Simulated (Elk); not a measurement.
Turning relativity up and down in Hf (fcc type)

```
Hf
1.0
     0.00000    2.18383    2.18383
     2.18383    0.00000    2.18383
     2.18383    2.18383    0.00000
Hf
1
Direct
  0.00000 0.00000 0.00000
```

The cell is a prototype at a set volume, not relaxed; it needn't be the stable phase.

Level of theory: DFT with LDA, with spin–orbit coupling, in Elk 11.2.3 (with local patches); a Γ-centred 15×15×15 k mesh, Fermi–Dirac smearing of 0.082 eV, R·Kmax = 7.5, lmax = 8, sphere radii Hf 2.60 bohr, no spin polarisation. all-electron APW+lo with Dirac cores.

Elk adds spin–orbit coupling in a second variation, which leaves splittings of heavy p states low (gaps of thallium halides came out 0.2 eV above those of Dirac's equation). Elk's basis wasn't converged run by run.

The speed of light is multiplied by the factor in the first column at a fixed cell: 100 is the non-relativistic limit, and factors under 1 make relativity stronger than in nature. Core levels are depths below the Fermi level (valence top where gapped); d and s states are counted within 12 eV under the Fermi level. The bcc partner has the same volume and radius and a 16×16×16 mesh; energies are extrapolated to zero smearing.

| c/c0 | N(EF), interpolated DOS (states/eV/atom) | Hf 4s (eV) | Hf 4p splitting (eV) | centre of filled d (eV) | filled s in the sphere (e) | E(fcc) − E(bcc) (meV/atom) | sphere electrons − Z, Hf |
| --- | --- | --- | --- | --- | --- | --- | --- |
| 0.85 | 1.51 | 545.0 | 89.37 | -1.57 | 0.43 | ? | -1.957 |
| 1 | 1.45 | 505.0 | 58.61 | -1.54 | 0.37 | -78.6 | -1.942 |
| 1.3 | 1.39 | 468.9 | 31.56 | -1.52 | 0.32 | -44.9 | -1.921 |
| 100 | 1.29 | 425.5 | 0.00 | -1.51 | 0.27 | 14.6 | -1.885 |

**Question.** What belongs in the row "0.85", column "E(fcc) − E(bcc) (meV/atom)"?

**Answer.** -104.3.

**Question.** How does the Hf 4p splitting scale with c?

**Answer.** From c/c0 = 0.85 to 1.3 it falls from 89.37 to 31.56 eV, a power of c^-2.45. First-order theory gives c^−2; the excess comes from higher orders in (Z/c)², which pull the p1/2 state in.

Run times: 8 timed runs behind this needed 3 to 3.8 min of wall time each (median 3.4 min), on one thread of Arm Neoverse N1. Launch command: `OMP_NUM_THREADS=1 elk`. The hosts were shared with other jobs.
